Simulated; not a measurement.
**Fe, omega (AlB2-type): geometry optimisation**

All numbers below come from DFT, LDA (PW92), plane waves (420 eV) with PAW, scalar-relativistic. The PAW files were generated under PBE, with cores re-solved for the functional.

k-point mesh 9×9×13, Fermi-Dirac smearing 0.05 eV, starting moments 2.50 ×3 μB. Cell and atoms relax.

Starting structure:

```yaml
crystal:
  lattice:
    - [4.05246, 0.00000, 0.00000]
    - [-2.02623, 3.50953, 0.00000]
    - [0.00000, 0.00000, 2.48416]
  atoms:
    - { symbol: Fe, position: [0.00000, 0.00000, 0.00000] }
    - { symbol: Fe, position: [0.33333, 0.66667, 0.50000] }
    - { symbol: Fe, position: [0.66667, 0.33333, 0.50000] }
```

Q: What cell does the relaxation end in?

A: P6/mmm (spin ignored) with a = 3.778 Å, c = 2.375 Å (c/a = 0.629); 9.78 Å³ per atom against 11.78 at the start (-16.9 %).

Q: How much energy does the relaxation gain?

A: 317.4 meV per atom.

Path of the relaxation (the plane waves are chosen anew near the end, which can shift the energy a little):

| step | E − E(final) (meV/atom) | V (Å³/atom) | P (GPa) | max force (eV/Å) |
| --- | --- | --- | --- | --- |
| 0 | 317.37 | 11.777 | -21.09 | 0.000 |
| 1 | 93.78 | 10.925 | -20.19 | 0.000 |
| 2 | 39.38 | 9.404 | 14.07 | 0.000 |
| 3 | 8.65 | 9.918 | -2.16 | 0.000 |
| 4 | 1.60 | 9.852 | -1.42 | 0.000 |
| 5 | -0.87 | 9.741 | 1.45 | 0.000 |
| 6 | -1.25 | 9.802 | -0.37 | 0.000 |
| 7 | -1.30 | 9.788 | 0.01 | 0.000 |
| 8 | 0.00 | 9.788 | -0.10 | 0.000 |
| 9 | -0.01 | 9.785 | 0.00 | 0.000 |
| 10 | 0.00 | 9.785 | 0.00 | 0.000 |

Q: Which magnetic state does it end in?

A: ferrimagnetic, largest moment 0.58 μB in the atomic sphere; moments 0.58 ×2, -0.37 μB.

Cost: the run behind this (3 atoms in its input) needed 74 s (wall time) on 2 threads of Arm Neoverse V2. The command was `dft run input.yaml --threads 2 --pin off --max-ram 5120MiB --backend cpu --events-out ev --progress --plain --runs-dir out`. The host was shared, so the time is rough. The program was a development build.
